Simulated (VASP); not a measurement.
The system is Cd2TeO.

```
Cd Te O
1.0
     4.62677    0.00000    0.00000
    -2.31339    4.00690    0.00000
     0.00000    0.00000   11.42468
Cd Te O
4 2 2
Direct
  0.33333 0.66667 0.96051
  0.66667 0.33333 0.46051
  0.33333 0.66667 0.53949
  0.66667 0.33333 0.03949
  0.00000 0.00000 0.00000
  0.00000 0.00000 0.50000
  0.33333 0.66667 0.25000
  0.66667 0.33333 0.75000
```

The cell was built by a generator and needn't be a form met in nature.

| Quantity | Value |
| --- | --- |
| Program | VASP 6.6.1 |
| Task | relaxation of cell and atoms |
| Functional | PBE |
| Potentials or basis | VASP PAW PBE potentials, release 64 (Cd, Te, O) |
| Cutoff | 520 eV |
| k mesh | 4 × 4 × 2 |
| Occupations | gaussian, width 0.15 eV |
| Spin | no spin polarisation |

At the start: pressure 10.6 GPa; volume 26.48 Å³/atom.

Problem. Where does the relaxation end?

Solution. Over 18 steps the energy falls by 967.8 meV/atom and the volume is 21.90 Å³/atom (-17.3 %); space group P6_3/mmc (No. 194, to 0.05 Å).

The path:
```csv
step,energy change (eV),largest force (eV/Å),pressure (GPa),volume (Å³)
1,0.0000,1.6695,10.56,211.80
2,-2.3793,0.2100,-6.25,266.34
3,-2.6566,0.1641,-3.10,248.85
4,-3.4299,0.0304,-3.64,232.68
5,-5.1852,0.3295,-3.40,201.09
6,-3.4906,2.4091,36.47,137.91
7,-5.7147,0.4458,-2.46,191.80
8,-7.1811,0.1460,3.61,164.86
9,-6.8603,1.1203,13.47,151.38
10,-7.2514,0.3443,5.45,161.38
11,-7.4526,0.5345,7.00,161.00
12,-7.4774,0.4848,6.42,161.15
13,-7.7092,0.0366,1.92,169.90
14,-7.7314,0.2917,-0.33,175.19
15,-7.7331,0.2413,0.07,174.13
16,-7.7330,0.2282,0.11,173.86
17,-7.7390,0.1491,0.14,174.33
18,-7.7428,0.0024,0.10,175.16
```

Final structure:
```
CELL_PARAMETERS angstrom
5.40542 0.00000 0.00000
-2.70271 4.68123 0.00000
0.00000 0.00000 6.92239
ATOMIC_POSITIONS crystal
Cd 0.33333 0.66667 0.94824
Cd 0.66667 0.33333 0.44824
Cd 0.33333 0.66667 0.55176
Cd 0.66667 0.33333 0.05176
Te 0.00000 0.00000 0.00000
Te 0.00000 0.00000 0.50000
O 0.33333 0.66667 0.25000
O 0.66667 0.33333 0.75000
```

Caveat: the k mesh is coarse (spacing up to 0.39 Å⁻¹), so the values aren't converged; the volume moved by over 15 % at a fixed basis, so the end points are rough.

Run time: the PBE cell relaxation behind this (8 atoms in its input) needed 5 min of wall time on one MPI rank of Intel Xeon 6975P-C (Granite Rapids). Launch command: `mpirun -np 1 vasp_std > vasp.out`. The host was shared, so the time is rough.
